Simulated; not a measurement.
**La started on an In site in bixbyite In2O3, 80 atoms, charge 0 (first site at 0.534, 0.500, 0.250 in fractions of the cell)**

All numbers come from an electronic-structure code (PAW, plane waves, no spin–orbit coupling) at the single k point (¼, ¼, ¼) without its symmetry partners. The atoms were relaxed with PBEsol in a fixed cell; other functionals are single points on those atoms unless said otherwise. The valence top and gap of the host come from its small cell on a dense mesh, with the band extrema sought between the mesh points, lined up by the mean potential, PBEsol gap 1.04 eV, HSE06 gap 2.59 eV.

Cell: a = 10.161 Å, b = 10.161 Å, c = 10.161 Å, α = 90.00°, β = 90.00°, γ = 90.00°.

Nearest atoms after relaxation, from the placed atom (for vacancies from the middle of the vacant sites): O at 2.29 Å, O at 2.29 Å, O at 2.36 Å, O at 2.36 Å, O at 2.42 Å, O at 2.42 Å, In at 3.42 Å, In at 3.42 Å.

Chemical potentials μ are those of reference phases of the elements at zero temperature by the same functional (the usual solids, diamond for C, grey Sn, and the molecules H2, N2, O2, F2, Cl2, Br2 and S8).

```csv
functional,E(defect) − E(host) − Σ nμ + q·E_VBM (eV),monopole (eV),alignment (eV),formation energy at E_F = VBM (eV),moment (μB),"wall time, shared host"
PBEsol,-3.64,0.00,0.00,-3.64,0 (no spin),5.4 s on NVIDIA GB200 (relaxation)
```

Estimate the formation energy and moment that HSE06 gives on these atoms.

-3.94 eV at E_F = VBM, moment 0 (no spin).

HSE06 one-electron levels near the gap (the ten most localised at most), from the host's valence top:

```tsv
level (eV)	spin	filling	atoms sharing it	element of the atom with most weight
-0.12	both	2.00	44.5	spread
-0.11	both	2.00	42.9	spread
-0.10	both	2.00	38.5	spread
-0.06	both	2.00	39.4	spread
-0.04	both	2.00	34.8	spread
-0.02	both	2.00	39.0	spread
0.00	both	2.00	38.2	spread
0.04	both	2.00	39.8	spread
0.06	both	2.00	41.0	spread
0.06	both	2.00	43.0	spread
```

All elements are taken at their own reference at once; growth conditions shift these energies, within the limits that competing phases set.

One k point and a cell of this size can leave errors of several tenths of an eV in such numbers.

The negative formation energies, -3.64 eV with PBEsol and -3.94 eV with HSE06, describe La metal displacing In metal from the oxide. The driving force is chemical: La is far more electropositive than In and binds oxygen more strongly. This gain outweighs the elastic cost of placing the larger La ion on an In site, where the nearest La–O distances of 2.29 to 2.42 Å are longer than typical In–O bonds in the host but mostly short for La–O, suggesting that the dopant remains compressed.

Because La and In are both trivalent in their oxides, the substitution is isovalent and should supply neither carriers nor a deep level. The listed HSE06 states fit this picture: all are filled, lie close to the valence edge and spread over many atoms, so they probably belong to the O 2p valence band rather than to La. The negative energies don't establish high solubility, which depends on competition with La2O3 or a ternary La–In oxide.
